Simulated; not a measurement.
The calculation used an electronic-structure code, DFT PBE, scalar-relativistic, plane waves, PAW. All cells share a 420 eV cutoff and Γ-centred k meshes spaced about 0.3 Å⁻¹ or finer (0.25 for metals, 2π included). No spin polarisation. Each cell is relaxed within its symmetry, first on a coarse mesh.

The elements of Be2Re2Ge3P2 can be put on the sites of a database cell of Bi2Te2Pb2S3 (P-3m1 (No. 164)) in more than one way. Two unrelaxed cells with guessed sizes:

First order: Re on the Bi sites, Be on the Te sites, P on the Pb sites and Ge on the S sites.

Space group P-3m1 (No. 164). a = 3.496 Å, b = 3.496 Å, c = 13.912 Å, α = 90.00°, β = 90.00°, γ = 120.00°
| atom | site | symmetry | x | y | z |
| --- | --- | --- | --- | --- | --- |
| Be | 2d | 3m. | 0.3333 | 0.6667 | 0.9106 |
| Re | 2c | 3m. | 0.0000 | 0.0000 | 0.1948 |
| Ge | 2d | 3m. | 0.3333 | 0.6667 | 0.2982 |
| Ge | 1b | -3m. | 0.0000 | 0.0000 | 0.5000 |
| P | 2d | 3m. | 0.3333 | 0.6667 | 0.6012 |

Second order: Be on the Bi sites, P on the Te sites, Re on the Pb sites and Ge on the S sites.

Space group P-3m1 (No. 164). a = 3.496 Å, b = 3.496 Å, c = 13.912 Å, α = 90.00°, β = 90.00°, γ = 120.00°
| atom | site | symmetry | x | y | z |
| --- | --- | --- | --- | --- | --- |
| Be | 2c | 3m. | 0.0000 | 0.0000 | 0.1948 |
| Re | 2d | 3m. | 0.3333 | 0.6667 | 0.6012 |
| Ge | 2d | 3m. | 0.3333 | 0.6667 | 0.2982 |
| Ge | 1b | -3m. | 0.0000 | 0.0000 | 0.5000 |
| P | 2d | 3m. | 0.3333 | 0.6667 | 0.9106 |

**Question.** Which order of the elements ends lower, and by how much?

**Answer.** The first ends lower, by 148 meV/atom. Both keep their space group. The first ends at 14.2 Å³/atom with a = 3.309 Å, c = 13.506 Å, no gap on its mesh. Be has 3 Be at 1.91 Å and 6 Re at 2.42–2.44 Å; around Re lie 6 Be at 2.42–2.44 Å and 3 Ge at 2.63 Å; Ge on a site of symmetry 3m has 3 Re at 2.63 Å and 3 P at 2.65 Å; P is surrounded by 6 Ge at 2.50–2.65 Å; 1 more site not described. The second ends at 14.0 Å³/atom with a = 3.018 Å, c = 16.011 Å, no gap on its mesh. Be is surrounded by 3 P at 2.26 Å and 3 Ge at 2.54 Å; around Re lie 6 Ge at 2.61–2.64 Å and 6 Re at 3.02 Å; Ge on a site of symmetry 3m is surrounded by 3 Be at 2.54 Å, 3 Re at 2.61 Å and 6 Ge at 3.02 Å; P is surrounded by 3 Be at 2.26 Å and 3 P at 2.34 Å; 1 more site not described.

Spin–orbit coupling, which can matter for Re, is left out. Trial moments fell under 0.15 μB along the way in P-3m1; another start might hold them. Both are trial structures, held by their symmetry.

Wall time of the runs with 9 atoms in the input, where recorded: PBE single point (2 runs), 9.7 to 19 s each; PBE cell relaxation (4 runs), 70 s to 2.5 min each. They ran on one thread of Arm Neoverse V2. Launch command: `dft run input.yaml --threads 1 --pin off --max-ram 2560MiB --backend cpu --events-out ev --progress --plain --runs-dir out`. This isn't a like-for-like benchmark. The hosts were shared, so the times are rough. The program was a development build.
